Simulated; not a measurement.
**InWS4: competing structures**

Method: DFT PBE, scalar-relativistic, plane waves, PAW. Settings: cutoff 420 eV, Γ-centred meshes spaced at most about 0.3 Å⁻¹, and about 0.25 Å⁻¹ or finer for metals (2π included), Gaussian smearing. Spin is collinear in cells that carry moments; the others ran without spin or lost their moments.

Energies over the elements count from the elements' standard structures at the same level, with no fitted energy shifts.

All energies are static (0 K, no zero-point motion). Larger cells and other orderings weren't all tried, so the list isn't exhaustive. The k mesh leaves some 4 meV/atom of noise in the energy of each metallic cell. No dispersion correction is applied, so the spacing and binding between layers, chains or molecules are poorly described (P6mm), and this can change margins and order among such cells. Spin–orbit coupling, which can matter for W, is left out. In P6mm an odd number of electrons in the primitive cell allows no gap without spin; a larger cell or a magnetic state could open one. A magnetic state wasn't ruled out in cells without spin, among them P6mm. The reference form of S is held partly by dispersion forces, which this level lacks. The magnetic state reached may not be the lowest.

Invented guesses were relaxed alike, and ends that match in structure, energy and magnetic state were merged. ΔE counts from the first row. Coordination counts S atoms around In and W (those within 1.25 times the shortest such distance or 1.15 times the sum of covalent radii, 1.27 where that leaves under three; the shortest distance is added where it exceeds 1.18 times the sum of covalent radii). The ends were matched against large subsets of the Crystallography Open Database and the Materials Project, so a missing match doesn't prove that a structure is unreported.

```csv
#,reached from,type and space group,atoms,Å³/atom,coordination,ΔE (meV/atom),gap on mesh (eV),moments,in databases
1,Na4TeSe type (P4/mmm),P4/mmm (No. 123),6,19.4,"In 8, W 8",0,0.00,"parallel, 0.7 μB",no match
2,random cell,P6mm (No. 183),6,23.0,"In 6, W 6",417,0.00,none,no match
3,random cell,P4/mmm (No. 123),6,23.0,"In 4, W 12 from 3.5 Å",1365,0.00,"parallel, 2.7 μB, with smaller opposite ones on S",no match
4,HoCu4Au type (F-43m),F-43m (No. 216),6,17.5,"In 12 from 3.1 Å, W 12",1366,0.00,"parallel, 1.6 μB",no match
```

The lowest: Space group P4/mmm (No. 123), tetragonal, a = 4.260 Å, c = 6.419 Å. Around In lie 8 S at 2.78 Å; around S lie 2 W at 2.56 Å, 2 In at 2.78 Å, 1 S at 2.83 Å and 4 S at 3.01 Å; around W lie 8 S at 2.56 Å. Its energy over the elements is −0.06 eV/atom. Whether it is stable depends on the other phases of the system, which aren't compared here. An observed structure of this formula, if there is one, may be missing.

```yaml
crystal:
  lattice:
    - [4.25962, 0.00000, 0.00000]
    - [0.00000, 4.25962, 0.00000]
    - [0.00000, 0.00000, 6.41930]
  atoms:
    - { symbol: In, position: [0.50000, 0.50000, 0.50000] }
    - { symbol: S, position: [0.50000, 0.00000, 0.77930] }
    - { symbol: S, position: [0.00000, 0.50000, 0.22070] }
    - { symbol: S, position: [0.50000, 0.00000, 0.22070] }
    - { symbol: S, position: [0.00000, 0.50000, 0.77930] }
    - { symbol: W, position: [0.00000, 0.00000, 0.00000] }
```

The second: Space group P6mm (No. 183), hexagonal, a = 4.367 Å, c = 8.338 Å. In has 1 W at 2.75 Å and 6 S at 2.85 Å; W has 6 S at 2.52 Å and 1 In at 2.75 Å; S on its first site has 3 S at 2.52 Å and 3 W at 2.52 Å; S on its second site has 3 S at 2.52 Å and 3 In at 2.85 Å. Counting S atoms around In and W, the first has In 8, W 8 and the second has In 6, W 6. Cells relaxed within their symmetry can be saddle points. Some candidate types were left out of the draw beforehand, so a known form may be missing.
